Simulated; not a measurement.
## BiAs (P2_13) at 2 levels of theory

One geometry, relaxed with PBE; plane waves with PAW potentials, scalar-relativistic. No spin polarisation. Gaps are the least over mesh and band path; pressure is positive in compression.

```
CELL_PARAMETERS angstrom
6.13765 0.00000 0.00000
0.00000 6.13765 0.00000
0.00000 0.00000 6.13765
ATOMIC_POSITIONS crystal
Bi 0.71855 0.71855 0.71855
Bi 0.78145 0.28145 0.21855
Bi 0.21855 0.78145 0.28145
Bi 0.28145 0.21855 0.78145
As 0.24615 0.24615 0.24615
As 0.25385 0.75385 0.74615
As 0.74615 0.25385 0.75385
As 0.75385 0.74615 0.25385
```

```tsv
level	cutoff (eV)	k mesh	gap (eV)	pressure (GPa)
PBE	420	6×6×6	0.34	0.0
```

What comes out on the same cell with r2SCAN?

```json
{"level": "r2SCAN", "cutoff (eV)": "500", "k mesh": "6×6×6", "gap (eV)": "0.55", "pressure (GPa)": "-1.3"}
```

Spin-orbit coupling matters for the bands of heavy elements and is left out.

It was reached by relaxing an invented guess, and it needn't be the stable form of this composition.

Time and hardware: 4 of the runs behind this (inputs of 8 atoms) took 42 s to 5.1 min of wall time each, on one thread of Intel Xeon at 2.3 GHz. The hosts were shared, so the times are rough. The program was a development build.
